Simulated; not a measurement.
All numbers below come from an electronic-structure code, DFT PBE, scalar-relativistic, plane waves, PAW. Settings: cutoff 420 eV, Γ-centred meshes spaced at most about 0.3 Å⁻¹, and about 0.25 Å⁻¹ or finer for metals (2π included), Gaussian smearing. No spin polarisation.

Temperature and zero-point effects are left out.

Compare these two cells of Sn3Bi2O3, each relaxed at this level.

A.

```
CELL_PARAMETERS angstrom
3.59567 0.00000 0.00000
-1.79784 3.11394 0.00000
0.00000 0.00000 15.67508
ATOMIC_POSITIONS crystal
Sn 0.66667 0.33333 0.33231
Sn 0.33333 0.66667 0.66769
Sn 0.00000 0.00000 0.50000
Bi 0.33333 0.66667 0.10069
Bi 0.66667 0.33333 0.89931
O 0.66667 0.33333 0.17018
O 0.33333 0.66667 0.82982
O 0.00000 0.00000 0.00000
```

B.

```
CELL_PARAMETERS angstrom
3.86391 0.00000 0.00000
0.00000 3.86391 0.00000
0.00000 0.00000 24.87030
ATOMIC_POSITIONS crystal
Sn 0.00000 0.50000 0.04668
Sn 0.50000 0.00000 0.95332
Sn 0.00000 0.50000 0.84352
Sn 0.50000 0.00000 0.74986
Sn 0.50000 0.00000 0.15648
Sn 0.00000 0.50000 0.25014
Bi 0.00000 0.50000 0.62745
Bi 0.50000 0.00000 0.55893
Bi 0.50000 0.00000 0.37255
Bi 0.00000 0.50000 0.44107
O 0.50000 0.50000 0.00000
O 0.00000 0.00000 0.00000
O 0.50000 0.50000 0.79703
O 0.00000 0.00000 0.79703
O 0.00000 0.00000 0.20297
O 0.50000 0.50000 0.20297
```

**Question.** Which is lower in energy, and by how much?

**Answer.** B is lower, by 0.34 eV/atom. A has space group P-3m1 (No. 164), 21.9 Å³/atom and no gap on its mesh; B has space group P4/nmm (No. 129), 23.2 Å³/atom and no gap. Counting O atoms around Bi and Sn (those within 1.25 times the shortest such distance or 1.15 times the sum of covalent radii, 1.27 where that leaves under three; a plus sign parts nearer from farther groups; the shortest distance is added where it exceeds 1.18 times the sum of covalent radii; a slash parts the counts of unlike sites), A has Sn 1 from 2.5 Å/6+6 from 5.6 Å, Bi 3+3 and B has Sn 4, Bi 4 from 4.6 Å/4+8 from 6.2 Å. In A, Sn on a site of symmetry 3m is surrounded by 1 O at 2.54 Å and 3 Sn at 3.35 Å; Bi is surrounded by 3 O at 2.34 Å and 3 O at 2.61 Å; around O on a site of symmetry 3m lie 3 Bi at 2.34 Å and 1 Sn at 2.54 Å; 2 more sites not described. In B, Sn on its first site has 4 O at 2.25 Å; Bi on its first site has 4 Bi at 3.22 Å; O on a site of symmetry -4m2 has 4 Sn at 2.25 Å and 4 O at 2.73 Å; 4 more sites not described. Both come from invented guesses.

Weakly bound directions are ill-defined at this level, which has no dispersion term (P4/nmm), and this can change margins and order among such cells. Spin–orbit coupling, which can matter for Bi, is left out. Cells relaxed within their symmetry can be saddle points.
